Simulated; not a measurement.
**How far is this ZnIn2Te4 from the hull?**

These are results of DFT PBE, scalar-relativistic, plane waves, PAW, not measurements. All cells share a 420 eV cutoff and Γ-centred k meshes spaced about 0.3 Å⁻¹ or finer (0.25 for metals, 2π included). No spin polarisation.

Energies over the elements count from the elements' standard structures at the same level, with no fitted energy shifts.

All energies are static (0 K, no zero-point motion). These runs have no spin–orbit coupling, which can matter for Te. The reference form of Te is held partly by dispersion forces, which this level lacks.

The competitors are the elements and 9 reference phases of this chemical system (from databases or known types, among them In2Te3, In2Te5, In3Te4, In4Te3, In7Te10, InTe, ZnIn2Te4, ZnIn3), relaxed at the same level; other known phases may be missing.

The candidate was reached from: CdAg2I4 type (I-42m).

```xyz
7
Lattice="-3.1539 3.1539 6.2211 3.1539 -3.1539 6.2211 3.1539 3.1539 -6.2211" Properties=species:S:1:pos:R:3 pbc="T T T"
Zn    0.0000    0.0000    0.0000
In    3.1539    0.0000    3.1106
In    0.0000    3.1539    3.1106
Te    1.4995   -1.4995    7.5624
Te   -1.4995    1.4995    7.5624
Te    1.6544    1.6544   -1.3412
Te    1.4995    1.4995    4.8799
```

Question: Where does it stand against these competitors?

Answer: Too close to call. Its formation energy is -0.379 eV/atom. The lowest competing phase at this composition is this:

```tsv
phase	space group	source	share of atoms	ΔE_f (eV/atom)
ZnIn2Te4	I-4 (No. 82)	COD	1.0000	-0.381
```

The candidate lies level with this phase within the noise.
